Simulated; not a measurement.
**Al3BN2 polymorphs, one row open**

The calculation used DFT PBE, scalar-relativistic, plane waves, PAW. All cells share a 420 eV cutoff and Γ-centred k meshes spaced at most about 0.3 Å⁻¹ (about 0.25 or finer for metals, 2π included). No spin polarisation.

Temperature and zero-point effects are left out. Rows are sorted by volume; energies count from the lowest form computed. Coordination counts B or N atoms around Al (for each partner element, those within 1.25 times its shortest distance or 1.15 times the sum of covalent radii, where it is the nearest in units of that sum or under 1.3; a plus sign parts groups by distance over the sum of covalent radii; the shortest distance is added where it exceeds 1.18 times the sum of covalent radii; a slash parts the counts of unlike sites). The table shows 6 of 9 forms computed.

```csv
row,form,source,atoms,coordination,V (Å³/atom),gap on mesh (eV),ΔE (meV/atom)
1,P6_3/mmc,invented,12,Al 6,9.3,0,1
2,P-3m1,invented,6,Al 6,9.3,0,0
3,P6/mmm,invented,6,Al 4+2,10.3,0,470
4,C2/m,invented,12,Al 5/5+1,10.4,0,280
5,P6/mmm,invented,6,Al 4,10.6,0,820
6,Cmmm,invented,6,Al 4/4 from 2.7 Å,12.8,0,?
```

The cell of row 6:

```cif
data_structure
_symmetry_space_group_name_H-M 'Cmmm'
_symmetry_Int_Tables_number 65
_cell_length_a 5.3049
_cell_length_b 5.3202
_cell_length_c 5.4535
_cell_angle_alpha 90.000
_cell_angle_beta 90.000
_cell_angle_gamma 90.000
_cell_volume 153.92
loop_
_atom_site_label
_atom_site_type_symbol
_atom_site_symmetry_multiplicity
_atom_site_Wyckoff_symbol
_atom_site_fract_x
_atom_site_fract_y
_atom_site_fract_z
_atom_site_occupancy
Al1 Al 2 d 0.00000 0.00000 0.50000 1
Al2 Al 4 g 0.74530 0.00000 0.00000 1
B1 B 2 c 0.50000 0.00000 0.50000 1
N1 N 4 i 0.50000 0.25416 0.00000 1
```

Question: Estimate the missing energy, and say where the row ranks.

Answer: 0.79 eV/atom, which puts it above row 3 and below row 5. Counting B or N atoms around Al, row 6 has Al 4/4 from 2.7 Å and the lowest form (row 2) has Al 6.

An observed structure of this formula, if there is one, may be missing.

Cells relaxed within their symmetry can be saddle points. Some candidate types were left out of the draw beforehand, so a known form may be missing.
